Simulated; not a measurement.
## SiS₂: computed properties

The calculation used DFT PBE+D3(BJ), scalar-relativistic, plane waves, PAW.

Plane waves to 420 eV, a k mesh through Γ of 12×12×12 on the computed 3-atom cell and Gaussian smearing (0.02 eV); no spin polarisation.

The structure is relaxed at this level of theory with its symmetry kept, and needn't be the ground state of this composition.

```cif
data_structure
_symmetry_space_group_name_H-M 'R-3m:H'
_symmetry_Int_Tables_number 166
_cell_length_a 3.2688
_cell_length_b 3.2688
_cell_length_c 17.4429
_cell_angle_alpha 90.000
_cell_angle_beta 90.000
_cell_angle_gamma 120.000
_cell_volume 161.41
loop_
_atom_site_label
_atom_site_type_symbol
_atom_site_symmetry_multiplicity
_atom_site_Wyckoff_symbol
_atom_site_fract_x
_atom_site_fract_y
_atom_site_fract_z
_atom_site_occupancy
Si1 Si 3 b 0.66667 0.33333 0.83333 1
S1 S 6 c 0.00000 0.00000 0.75757 1
```

(1) Kohn–Sham band gap?

(2) Orbital (Löwdin) character of the top 1 eV of the valence band?

(3) Orbital (Löwdin) character of the lowest 1 eV of the conduction band?

(4) Electron masses at the edge by direction of the standard setting (m_e; one valley, along these axes only; no spin-orbit coupling)?

(5) Hole masses at the edge by direction of the standard setting (m_e; one valley, along these axes only; no spin-orbit coupling)?

(6) Bader charge by site (e)?

Results:

(1) 1.10 eV, indirect from (0.224, 0.365, 0.365) to F.

(2) S 3p 93 %.

(3) S 3p 41 %, Si 3s 39 %, unprojected 14 %.

(4) x: 0.37; y: 0.23; z: 0.92.

(5) x: 0.49; y: 0.25; z: 4.4.

(6) Si (1 in the cell) 2.40, S (2 in the cell) -1.20.

The cell was found from a structure generator's guess, not taken from experiment. Kohn–Sham gaps at this level usually fall short of measured ones. Löwdin shares on free-atom orbitals overweight diffuse shells in the empty bands.

Wall time of the runs with 3 atoms in the input, where recorded: PBE+D3(BJ) cell relaxation, 46 s; PBE+D3(BJ) single point, 48 s. They ran on one thread of Intel Xeon Platinum 8488C (Sapphire Rapids). Launch command: `dft run input.yaml --threads 1 --pin off --max-ram 2048MiB --backend cpu --events-out ev --progress --plain --runs-dir out`. The times give a sense of scale, and aren't a controlled comparison. The hosts were shared, so the times are rough. The program was a development build.
